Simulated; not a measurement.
**RhCl4 (Cmmm) at 2 levels of theory**

One geometry, relaxed with PBE; plane waves with PAW potentials, scalar-relativistic. Collinear spin; the first row ends at 0.4 μB a primitive cell. Gaps are the least over mesh and band path; pressure is positive in compression.

```cif
data_structure
_symmetry_space_group_name_H-M 'Cmmm'
_symmetry_Int_Tables_number 65
_cell_length_a 8.3769
_cell_length_b 9.7366
_cell_length_c 3.4491
_cell_angle_alpha 90.000
_cell_angle_beta 90.000
_cell_angle_gamma 90.000
_cell_volume 281.31
loop_
_atom_site_label
_atom_site_type_symbol
_atom_site_symmetry_multiplicity
_atom_site_Wyckoff_symbol
_atom_site_fract_x
_atom_site_fract_y
_atom_site_fract_z
_atom_site_occupancy
Rh1 Rh 2 a 0.00000 0.00000 0.00000 1
Cl1 Cl 4 j 0.50000 0.66570 0.50000 1
Cl2 Cl 4 g 0.27249 0.00000 0.00000 1
```

```csv
level,cutoff (eV),k mesh,gap (eV),pressure (GPa),largest moment (μB)
PBE,420,6×6×10,0,0.0,0.18
```

**Question.** What comes out on the same cell with r2SCAN?

**Answer.**
```tsv
level	cutoff (eV)	k mesh	gap (eV)	pressure (GPa)	largest moment (μB)
r2SCAN	500	6×6×10	0	-1.1	0.20
```

The state reached may not be the lowest one. The cell holds layers, chains or molecules and no dispersion correction was added, so their binding is poorly described.

It was reached by relaxing an invented guess, and it needn't be the stable form of this composition.

Timing: 4 of the runs behind this (inputs of 5 atoms) needed 11 s to 4 min of wall time each, on one thread of Intel Xeon 6975P-C (Granite Rapids). Among them: PBE cell relaxation (2 runs), 11 to 45 s each; r2SCAN single point, 4 min. The times give a sense of scale, and aren't a controlled comparison. The hosts were shared, and the program was a development build.
